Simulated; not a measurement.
Structure: HfSi₂P₄ as a MoSi2N4-type monolayer, at its r2SCAN minimum. In-plane lattice: a = 3.616 Å, b = 3.616 Å, γ = 120.0°; thickness between the outer nuclei 9.32 Å. Hf is surrounded by 6 P at 2.58 Å; P is surrounded by 1 Si at 2.21 Å and 3 Hf at 2.58 Å; Si is surrounded by 4 P at 2.21–2.29 Å; P is surrounded by 3 Si at 2.29 Å.

```
CELL_PARAMETERS angstrom
3.61648 0.00000 0.00000
-1.80824 3.13196 0.00000
0.00000 0.00000 42.64681
ATOMIC_POSITIONS crystal
Hf 0.00000 0.00000 0.30483
P 0.33333 0.66667 0.34025
P 0.66667 0.33333 0.26941
Si 0.33333 0.66667 0.39209
Si 0.66667 0.33333 0.21756
P 0.66667 0.33333 0.41414
P 0.33333 0.66667 0.19552
```
The sheet repeats along a and b alone.

The questions ask for values computed with an electronic-structure code on this geometry. Simulation only: non-magnetic, and no claim that this is the phase found in nature.

Given (12×12×1 mesh): With r2SCAN the bands overlap by 0.90 eV (counted from 1, band 27 peaks at Γ and band 28 bottoms out at M): no gap.

(1) How does the gap change from r2SCAN to PBE (12×12×1)?

(2) Estimate the gap with PBE+SOC on 12×12×1.

(3) What do these levels agree on?

Results:

(1) PBE gives no gap: the lowest nominally empty band dips 1.05 eV below the top of the last filled one (its bottom at M, the top at Γ), so the cell is a metal or semimetal at this level.

(2) With PBE+SOC the bands overlap by 0.99 eV (counted from 1, band 54 peaks at Γ and band 55 bottoms out at M): no gap. Spin-orbit coupling itself accounts for +0.06 eV.

(3) No level opens a gap, but no hybrid is among them, and semilocal functionals can close a real gap.

Only the levels marked +SOC include spin-orbit coupling.

Run times: 5 timed runs behind this (inputs of 7 atoms) took 12 to 77 s of wall time each (median 50 s), on 4 threads of Arm Neoverse V1. Among them: PBE band structure, 12 s; r2SCAN single point, 21 s; PBE relaxation, 50 s; r2SCAN relaxation, 77 s. Launch command: `dft run input.yaml --threads 4 --pin off --max-ram 5529MiB --backend cpu --events-out ev --progress --plain --runs-dir out`. This isn't a like-for-like benchmark. The hosts were shared with other jobs. The program was a development build.
